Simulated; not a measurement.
## La2O2Te-type Th₂SbN₂

Method: PBE, scalar-relativistic; no spin polarisation; PAW, 420 eV, 10×10×10 k-mesh, Gaussian smearing of 0.05 eV; PAW files: the program's generated set soft_2.

```
CELL_PARAMETERS angstrom
-2.02834 2.02834 6.94209
2.02834 -2.02834 6.94209
2.02834 2.02834 -6.94209
ATOMIC_POSITIONS crystal
Th 0.33340 0.33340 0.00000
Th 0.66660 0.66660 0.00000
N 0.75000 0.25000 0.50000
N 0.25000 0.75000 0.50000
Sb 0.00000 0.00000 0.00000
```

The start was a prototype's sites filled with these elements; the Crystallography Open Database holds the compound in this structure.

Cell and atoms are those of this level's equilibrium.

The cell has space group I4/mmm (read at 0.01 Å). In it the stress is 0.00, 0.00, 0.00, 0.00, 0.00, 0.00 GPa and the largest force component 0.000 eV/Å. Each change below starts from this cell, without further relaxation. Stress is in GPa, positive in compression, in the order xx, yy, zz, yz, xz, xy; energies are counted from the cell above and are free energies with the smearing's entropy, which match forces and stress in a metal.

One atom was moved along a Cartesian axis, and these forces appeared. Which atom, and about how far?
```
atom  Fx (eV/Å)     Fy      Fz
 Th1      0.000  0.000   0.110
 Th2      0.000  0.000   0.106
  N3      0.000  0.000  -0.062
  N4      0.000  0.000  -0.184
 Sb5      0.000  0.000   0.029
```

Atom 4 (N) is moved by 0.02 Å along z; the energy changes by 1.8 meV per cell.

What happens when atom 4 (N) is moved by 0.20 Å along x?

The energy changes by 225.0 meV per cell, and the force on it along the shift is -2.310 eV/Å (−F/u = 11.55 eV/Å²). Stress: 1.21, 0.60, 0.60, 0.00, 0.74, 0.00.
```
atom  Fx (eV/Å)     Fy      Fz
 Th1      0.919  0.000   0.432
 Th2      0.508  0.000   0.052
  N3      0.789  0.000  -0.083
  N4     -2.310  0.000  -0.419
 Sb5      0.093  0.000   0.019
```
In a harmonic crystal the energy would rise by −½F·u = ½ × 11.55 × 0.20² eV = 231.0 meV, which matches.

What stress follows from an engineering strain of 2 % in xx, atoms carried along?

-3.54, -2.00, -1.47, 0.00, 0.00, 0.00 GPa; the energy changes by 25.5 meV per cell.
```tsv
atom	Fx (eV/Å)	Fy	Fz
Th1	0.000	0.000	-0.359
Th2	0.000	0.000	0.359
N3	0.000	0.000	-0.077
N4	0.000	0.000	0.077
Sb5	0.000	0.000	0.000
```
The change of the stress over the strain gives a clamped-atom stiffness of about 177 GPa for this component, a secant value that lies under the elastic constant in tension and over it in compression, by several per cent for each per cent of strain.
In a harmonic crystal the energy would rise by V(½Cε² − σ₀ε), with σ₀ the stress of the unstrained cell, = 25.2 meV, which matches.

A single strain component, atoms carried along, gave the stress 0.01, 0.02, 0.01, -0.63, 0.00, 0.00. Which component, and about how large?

An engineering strain of 1 % in yz; the energy changes by 2.2 meV per cell.

All atoms and the cell are disturbed at random:
```xyz
5
Lattice="-1.9131 2.0336 6.9437 1.9849 -1.9514 6.9407 2.0178 2.0561 -6.9197" Properties=species:S:1:pos:R:3 pbc="T T T"
Th    0.0252    0.0304    4.6551
Th    0.0827    0.0062    9.2479
N     0.1030    2.0923    3.4688
N     1.9489    0.0725    3.5010
Sb    0.0016    0.0188   -0.0236
```
Give the energy change, the stress and the forces.

170.1 meV per cell; stress 1.56, -0.74, -0.17, -1.53, -0.24, -3.98 GPa.
| atom | Fx (eV/Å) | Fy | Fz |
| --- | --- | --- | --- |
| Th1 | -0.268 | -0.207 | -0.309 |
| Th2 | -0.265 | 0.634 | 0.197 |
| N3 | -0.509 | -0.254 | 0.213 |
| N4 | 1.040 | -0.132 | -0.211 |
| Sb5 | 0.001 | -0.041 | 0.109 |

All atoms and the cell are disturbed at random:
```
CELL_PARAMETERS angstrom
-2.10920 1.99999 6.86142
1.99934 -2.11050 6.86161
2.08644 2.08774 -6.89371
ATOMIC_POSITIONS crystal
Th 0.32935 0.33908 0.00295
Th 0.66729 0.65952 0.99611
N 0.75031 0.25638 0.50004
N 0.25844 0.74965 0.50422
Sb 0.99461 0.99537 0.99668
```
Give the energy change, the stress and the forces.

68.2 meV per cell; stress -1.33, -1.17, 0.20, 1.35, 0.08, 0.85 GPa.
```tsv
atom	Fx (eV/Å)	Fy	Fz
Th1	-0.090	0.380	0.371
Th2	0.049	-0.247	0.614
N3	-0.139	0.149	-0.680
N4	0.163	-0.305	-0.571
Sb5	0.018	0.023	0.266
```

Scalar-relativistic only: spin–orbit splittings of the heavy atoms' levels are missing. The cell is a metal with an odd number of electrons, and spin polarisation wasn't tried.

The nitrogen atom sits in a stiff, nearly harmonic well: even the 0.20 Å in-plane shift costs close to the harmonic energy. The restoring force per unit displacement is larger along x than along z, as expected from the flattened Th₄ tetrahedron around N, whose Th–N bonds lie closer to the plane than to the c axis. The in-plane shift also pushes harder on Th1, whose bonds to this N are stretched and compressed, than on Th2, whose bonds are mainly bent. Sb responds weakly, consistent with its place between the thorium nitride layers.

Under tension along x, the Th atoms are driven towards the nitrogen plane, so the layer tends to thin and internal relaxation would soften the clamped response. Counting Th⁴⁺ and N³⁻ leaves Sb one electron short of a filled p shell, so the metallicity probably stems from holes in Sb-derived states. Without a strain along z, the data don't establish how much softer the stacking direction is than the layers.

Timing: 7 timed runs behind this (PBE single point; inputs of 5 atoms) took 9.8 to 48 s of wall time each (median 27 s), on 4 threads of Arm Neoverse V2. Launch command: `dft run input.yaml --threads 4 --pin off --max-ram 8192MiB --backend cpu --events-out ev --progress --plain --runs-dir out`. The hosts were shared with other jobs. The program was a development build.
